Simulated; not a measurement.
**Structure search for Rb2PbS2**

Method: DFT PBE, scalar-relativistic, plane waves, PAW. All cells share a 420 eV cutoff and Γ-centred k meshes spaced at most about 0.3 Å⁻¹ (2π included). No spin polarisation.

Energies over the elements count from the elements' standard structures at the same level, with no fitted energy shifts.

These are static total energies at zero pressure. Larger cells and other orderings weren't all tried, so the list isn't exhaustive. Spin–orbit coupling, which can matter for Pb, is left out. Kohn–Sham gaps at this level usually fall short of measured ones. The missing spin–orbit coupling can work the other way here. The reference form of S is held partly by dispersion forces, which this level lacks.

Invented guesses were relaxed alike, and ends that match in structure were merged. ΔE counts from the first row. Coordination counts S atoms around Pb and Rb (those within 1.25 times the shortest such distance or 1.15 times the sum of covalent radii; a plus sign parts nearer from farther groups; the shortest distance is added where it is long for a bond; a slash parts the counts of unlike sites).

```json
{"#": "1", "reached from": "a relaxed cell, shaken at random and relaxed again", "type and space group": "P1 (No. 1)", "atoms": "5", "Å³/atom": "37.6", "coordination": "Rb 4/5, Pb 3", "ΔE (meV/atom)": "0", "gap on mesh (eV)": "1.60"}
{"#": "2", "reached from": "Rb2PtS2 type (Immm)", "type and space group": "Immm (No. 71)", "atoms": "5", "Å³/atom": "35.0", "coordination": "Rb 4+2, Pb 4", "ΔE (meV/atom)": "141", "gap on mesh (eV)": "0.14"}
{"#": "3", "reached from": "Pr2SO2 type (P-3m1)", "type and space group": "P-3m1 (No. 164)", "atoms": "5", "Å³/atom": "33.7", "coordination": "Rb 3, Pb 6 from 3.2 Å", "ΔE (meV/atom)": "147", "gap on mesh (eV)": "1.21"}
{"#": "4", "reached from": "random cell", "type and space group": "R-3m (No. 166)", "atoms": "5", "Å³/atom": "38.8", "coordination": "Rb 3, Pb 6 from 3.1 Å", "ΔE (meV/atom)": "163", "gap on mesh (eV)": "0.80"}
```

The lowest: Space group P1 (No. 1), triclinic, a = 4.284 Å, b = 5.413 Å, c = 8.754 Å, α = 106.8°, β = 103.9°, γ = 90.1°. Around Rb on its first site lie 3 S at 3.22–3.36 Å, 2 S at 3.60–3.62 Å, 4 Pb at 3.98–4.14 Å and 4 Rb at 4.01–4.28 Å; Rb on its second site is surrounded by 4 S at 3.32–3.34 Å, 1 Pb at 3.85 Å, 4 Rb at 4.01–4.28 Å and 1 Pb at 4.17 Å; Pb is surrounded by 3 S at 2.61–2.77 Å and 6 Rb at 3.85–4.17 Å; S on its first site is surrounded by 1 Pb at 2.61 Å, 4 Rb at 3.33–3.36 Å and 2 Rb at 3.60–3.62 Å; around S on its second site lie 2 Pb at 2.77 Å and 3 Rb at 3.22–3.33 Å. Its energy over the elements is −0.855 eV/atom. It lies below the elements, which doesn't yet make it stable against other compounds or structures. An observed structure of this formula, if there is one, may be missing.

```cif
data_structure
_symmetry_space_group_name_H-M 'P 1'
_symmetry_Int_Tables_number 1
_cell_length_a 4.2839
_cell_length_b 5.4129
_cell_length_c 8.7538
_cell_angle_alpha 106.753
_cell_angle_beta 103.945
_cell_angle_gamma 90.143
_cell_volume 188.07
loop_
_atom_site_label
_atom_site_type_symbol
_atom_site_fract_x
_atom_site_fract_y
_atom_site_fract_z
_atom_site_occupancy
Rb1 Rb 0.18066 0.72790 0.75977 1
Rb2 Rb 0.99476 0.04449 0.38857 1
Pb1 Pb 0.81085 0.33048 0.02373 1
S1 S 0.65151 0.23153 0.70315 1
S2 S 0.36223 0.66560 0.12478 1
```

The second: Space group Immm (No. 71), orthorhombic, a = 4.234 Å, b = 8.125 Å, c = 10.161 Å. Rb has 4 S at 3.44 Å, 1 Rb at 3.51 Å, 2 S at 3.87 Å and 2 Pb at 3.94 Å; around Pb lie 4 S at 2.90 Å and 4 Rb at 3.94 Å; around S lie 2 Pb at 2.90 Å, 4 Rb at 3.44 Å and 2 Rb at 3.87 Å. Counting S atoms around Pb and Rb, the first has Rb 4/5, Pb 3 and the second has Rb 4+2, Pb 4. Cells relaxed within their symmetry can be saddle points.

```
Rb Pb S
1.0
    -2.11687    4.06268    5.08062
     2.11687   -4.06268    5.08062
     2.11687    4.06268   -5.08062
Rb Pb S
2 1 2
Cartesian
  2.1169 0.0000 3.3253
  0.0000 4.0627 1.7553
  0.0000 0.0000 0.0000
  0.0000 2.0742 5.0806
  2.1169 1.9885 0.0000
```

Some structure types and database cells were kept out of the candidates from the start, so a known form may be missing.
